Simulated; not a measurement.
**SnS (P3_121)**

Computed with DFT PBE, scalar-relativistic, plane waves, PAW.

Cutoff 420 eV; k points 6×6×10 on the computed 6-atom cell (Γ-centred); Gaussian smearing, width 0.10 eV; no spin polarisation.

The structure is relaxed at this level of theory with its symmetry kept, and needn't be the ground state of this composition.

```
Sn S
1.0
     7.08398    0.00000    0.00000
    -3.54199    6.13491    0.00000
     0.00000    0.00000    4.16742
Sn S
3 3
Cartesian
  1.8778 0.0000 1.3891
  -0.9389 1.6263 2.7783
  2.6031 4.5087 0.0000
  4.3640 0.0000 1.3891
  -2.1820 3.7793 2.7783
  1.3600 2.3556 0.0000
```

```json
{
 "Space group": "P3_121 (No. 152)",
 "Volume per atom": "30.19 Å³",
 "Formation energy from the elements' standard states (uncorrected)": "-0.146 eV/atom",
 "Kohn–Sham band gap": "none (metal)",
 "Density of states at the Fermi level": "0.9 states/eV per cell",
 "Orbital (Löwdin) character within 0.5 eV of the Fermi level": "Sn 5p 51 %, S 3p 30 %, Sn 5s 12 %",
 "Bulk modulus": "18 GPa",
 "Its pressure derivative": "4.3",
 "Bader charge by site (e)": "Sn (3 in the cell) 0.93, S (3 in the cell) -0.93"
}
```

The cell was found from a structure generator's guess, not taken from experiment. Löwdin shares on free-atom orbitals overweight diffuse shells.

Wall times with 6 atoms in the input, where recorded: PBE single point, 1.9 min; PBE cell relaxation, 3.4 min. They ran on one thread of Intel Xeon 6975P-C (Granite Rapids). The times give a sense of scale, and aren't a controlled comparison. The hosts were shared, so the times are rough. The program was a development build.
